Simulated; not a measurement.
# Structure relaxation of VRe3

These are results of DFT PBE, scalar-relativistic, plane waves, PAW, not measurements. Cutoff 420 eV, Γ-centred k mesh, Gaussian smearing, no spin polarisation in the final step.

A relaxed cell is given with its space group left out.

```
V Re
1.0
     4.43004    0.00000    0.00000
    -2.21502    3.83653    0.00000
     0.00000    0.00000    4.44249
V Re
1 3
Direct
  0.00000 0.00000 0.00000
  0.00000 0.00000 0.50000
  0.33333 0.66667 0.00000
  0.66667 0.33333 0.00000
```

The zero of energy is the elements' standard structures at the same level; no fitted shifts are applied.

(1) What space group does it have?

(2) How far does it lie from the elements in energy?

(3) Is it a metal?

## Answers

(1) P6/mmm (No. 191). Conventional cell: a = 4.430 Å, c = 4.442 Å. V has 2 Re at 2.22 Å and 6 Re at 2.56 Å; Re on Wyckoff site b (1 atom of the primitive cell) is coordinated by 2 V at 2.22 Å; Re on Wyckoff site c (2 atoms of the primitive cell) has 3 Re at 2.56 Å and 3 V at 2.56 Å.

(2) 1.78 eV/atom.

(3) Yes, bands cross the Fermi level on the 12×12×10 mesh.

The final run used a 12×12×10 mesh on its 4-atom cell and 0.10 eV smearing. For metals, differences of a few meV/atom aren't resolved. Spin–orbit coupling is left out. The cell came from a trial start, so VRe3 may not exist in this structure.

Cost: 3 runs of about 1.7 core-minutes in all, on Intel Xeon Platinum 8259CL (Skylake/Cascade Lake) (shared hosts).